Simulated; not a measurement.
The calculation used DFT PBE, scalar-relativistic, plane waves, PAW. All cells share a 420 eV cutoff and Γ-centred k meshes spaced at most about 0.3 Å⁻¹ (about 0.25 or finer for metals, 2π included). No spin polarisation.

All energies are static (0 K, no zero-point motion).

**Question.** Order these relaxed structures of LiBr3 by energy, lowest first, with the energy over the lowest of them.
A.

```cif
data_structure
_symmetry_space_group_name_H-M 'R-3c:H'
_symmetry_Int_Tables_number 167
_cell_length_a 6.1911
_cell_length_b 6.1911
_cell_length_c 23.8834
_cell_angle_alpha 90.000
_cell_angle_beta 90.000
_cell_angle_gamma 120.000
_cell_volume 792.79
loop_
_atom_site_label
_atom_site_type_symbol
_atom_site_symmetry_multiplicity
_atom_site_Wyckoff_symbol
_atom_site_fract_x
_atom_site_fract_y
_atom_site_fract_z
_atom_site_occupancy
Li1 Li 6 b 0.33333 0.66667 0.16667 1
Br1 Br 18 e 0.13522 0.33333 0.08333 1
```

B.

```cif
data_structure
_symmetry_space_group_name_H-M 'Pm-3m'
_symmetry_Int_Tables_number 221
_cell_length_a 4.7494
_cell_length_b 4.7494
_cell_length_c 4.7494
_cell_angle_alpha 90.000
_cell_angle_beta 90.000
_cell_angle_gamma 90.000
_cell_volume 107.13
loop_
_atom_site_label
_atom_site_type_symbol
_atom_site_symmetry_multiplicity
_atom_site_Wyckoff_symbol
_atom_site_fract_x
_atom_site_fract_y
_atom_site_fract_z
_atom_site_occupancy
Li1 Li 1 a 0.00000 0.00000 0.00000 1
Br1 Br 3 c 0.00000 0.50000 0.50000 1
```

C.

```cif
data_structure
_symmetry_space_group_name_H-M 'Fm-3m'
_symmetry_Int_Tables_number 225
_cell_length_a 7.5546
_cell_length_b 7.5546
_cell_length_c 7.5546
_cell_angle_alpha 90.000
_cell_angle_beta 90.000
_cell_angle_gamma 90.000
_cell_volume 431.15
loop_
_atom_site_label
_atom_site_type_symbol
_atom_site_symmetry_multiplicity
_atom_site_Wyckoff_symbol
_atom_site_fract_x
_atom_site_fract_y
_atom_site_fract_z
_atom_site_occupancy
Li1 Li 4 a 0.00000 0.00000 0.00000 1
Br1 Br 4 b 0.50000 0.00000 0.00000 1
Br2 Br 8 c 0.25000 0.75000 0.75000 1
```

D.

```cif
data_structure
_symmetry_space_group_name_H-M 'P6_3/m'
_symmetry_Int_Tables_number 176
_cell_length_a 5.9941
_cell_length_b 5.9941
_cell_length_c 8.2957
_cell_angle_alpha 90.000
_cell_angle_beta 90.000
_cell_angle_gamma 120.000
_cell_volume 258.13
loop_
_atom_site_label
_atom_site_type_symbol
_atom_site_symmetry_multiplicity
_atom_site_Wyckoff_symbol
_atom_site_fract_x
_atom_site_fract_y
_atom_site_fract_z
_atom_site_occupancy
Li1 Li 2 c 0.33333 0.66667 0.25000 1
Br1 Br 6 h 0.89903 0.23239 0.25000 1
```

**Answer.** A (0 meV/atom), D (71 meV/atom), B (296 meV/atom), C (330 meV/atom). Forms: A R-3c; D P6_3/m; B Pm-3m; C BiF3 (D0_3) type, Fm-3m. Counting Br atoms around Li (those within 1.25 times the shortest such distance or 1.15 times the sum of covalent radii; a plus sign parts nearer from farther groups; the shortest distance is added where it is long for a bond): A has Li 6; D has Li 3; B has Li 12 from 3.4 Å; C has Li 8+6 from 3.3 Å. All come from invented guesses.

No dispersion correction is applied, so the spacing and binding between layers, chains or molecules are poorly described (P6_3/m), and this can change margins and order among such cells. Cells relaxed within their symmetry can be saddle points. Some structure types and database cells were kept out of the candidates from the start, so a known form may be missing.
